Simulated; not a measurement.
# TiTe2: the cell at several levels of theory

Cell and atoms of TiTe2 as a 1T monolayer are relaxed in turn with PBE, r2SCAN, PBEsol, LDA and HSE06. This is a trial cell built on a prototype, not taken from a measured structure, and it needn't be the compound's ground state.

Code: an electronic-structure code. PAW datasets, plane waves, zero pressure. The structure was generated, not taken from experiment, and needn't be the ground state; spin polarisation is off.

## 1. The cell

The sheet's in-plane cell has a = 4.451 Å, b = 4.451 Å (γ = 120.0°), and its outermost atoms lie 3.62 Å apart along the normal. Around Ti lie 6 Te at 3.14 Å; around Te lie 3 Ti at 3.14 Å.

As a file:

```
Ti Te
1.0
     4.45123    0.00000    0.00000
    -2.22562    3.85488    0.00000
     0.00000    0.00000   18.00000
Ti Te
1 2
Direct
  0.00000 0.00000 0.50000
  0.33333 0.66667 0.60048
  0.66667 0.33333 0.39952
```
Periodic in the plane only; c spans the vacuum.

## 2. Relaxation with PBE

Input file input.yaml:

```yaml
crystal:
  lattice:
    - [4.45123424, 0.0, 0.0]
    - [-2.22561712, 3.85488193, 0.0]
    - [0.0, 0.0, 18.0]
  atoms:
    - { symbol: Ti, position: [0.0, 0.0, 0.5] }
    - { symbol: Te, position: [0.3333333333, 0.6666666667, 0.6004836524] }
    - { symbol: Te, position: [0.6666666667, 0.3333333333, 0.3995163476] }
  periodic: [true, true, false]
kpoints:
  mp_grid: { grid: [6, 6, 1] }
hamiltonian:
  xc: pbe
scf:
  occupations: { method: fermi_dirac, width: 0.02 }
relax:
  f_tol: 0.005
  cell: {}
output:
  write_density: true
  write_potential: true
  elf: true
  volumetric_format: npy
```

The runs that follow: Relaxation with r2SCAN; Relaxation with PBEsol; Relaxation with LDA; Relaxing with HSE06.

Before running it: what results should come out? Wanted: for each run, a; area; SCF geometries.

The runs gave:

| level | a (Å) | area (Å²/atom) | SCF geometries |
| --- | --- | --- | --- |
| PBE | 3.784 | 4.134 | 9 |
| r2SCAN | 3.788 | 4.142 | 4 |
| PBEsol | 3.665 | 3.877 | 5 |
| LDA | 3.626 | 3.795 | 6 |
| HSE06 | 3.775 | 4.114 | 5 |

What this shows: From the start to the first minimum the area moved by -27.7 %. LDA gives the smallest cell and r2SCAN the largest; they differ by 9.2 % in area, a mean of 4.5 % in length. LDA's area lies 8.2 % below PBE's. The meshes differ: PBE 6×6×1, r2SCAN 12×12×1, PBEsol 12×12×1, LDA 12×12×1, HSE06 6×6×1.

Wall time of the runs with 3 atoms in the input: LDA relaxation, 5.5 s; PBEsol relaxation, 8.2 s; r2SCAN relaxation, 10 s; PBE relaxation, 18 s; HSE06 relaxation, 1.8 min. They ran on one NVIDIA H100 GPU, with 2 threads of AMD EPYC 7R13 (Zen 3). This isn't a like-for-like benchmark. The hosts were shared with other jobs. The program was a development build.
